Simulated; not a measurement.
AlAs under strain — 75As NMR of the central transition

Cell: a structure deposited in the COD, relaxed with PBE at fixed cell and then changed (z compressed by 2 %, ions relaxed).

```yaml
crystal:
  lattice:
    - [0.00000, 2.83040, 2.77379]
    - [2.83040, 0.00000, 2.77379]
    - [2.83040, 2.83040, 0.00000]
  atoms:
    - { symbol: Al, position: [0.00000, 0.00000, 0.00000] }
    - { symbol: As, position: [0.25000, 0.25000, 0.25000] }
```

Atom numbers follow the list; atoms alike are taken as one site, whose name carries the number of the first.

The numbers come from a DFT calculation (PBE, plane waves and PAW, scalar-relativistic, 420 eV cutoff, Γ-centred 13×13×13 k-points, Fermi–Dirac smearing 0.02 eV).

75As has I = 3/2 and Q = 311.0 mb (Pyykkö 2018); at 35.2 T its Larmor frequency is ν₀ = 257.5 MHz. Only the quadrupole interaction is simulated: positions count from each site's isotropic chemical shift, and J coupling is left out, as are shift anisotropy and dipolar coupling, which fast spinning averages.

Problem. Give C_Q, η, the quadrupolar product P_Q = |C_Q|(1 + η²/3)^½, the second-order isotropic shift and the breadth of the pattern (fast magic-angle spinning) for each As site.

Solution. 

| site | first shell | C_Q (MHz) | η | P_Q (MHz) | δ_QIS (ppm) | breadth (kHz) |
| --- | --- | --- | --- | --- | --- | --- |
| As | 4 Al at 2.43 Å | -3.92 | 0.00 | 3.92 | -5.79 | 3.20 |

δ_QIS = −(ν_Q²/30ν₀²)[I(I+1) − 3/4](1 + η²/3) × 10⁶ ppm with ν_Q = 3|C_Q|/[2I(2I−1)]; it falls as 1/B₀² in ppm, and the breadth as 1/B₀ in kHz.

An axis of threefold or higher order runs through As, so V_zz lies along it and η is zero.

The relaxation (1 step) took 7.2 s of wall time (7.2 s of CPU time) and 0.51 GiB at its peak, on 1 thread of Intel Xeon 6975P-C (Granite Rapids) (x86_64; 16 cores open to the job, memory cap 3.0 GiB, no GPU), a shared host with a load of 0.6 a core.
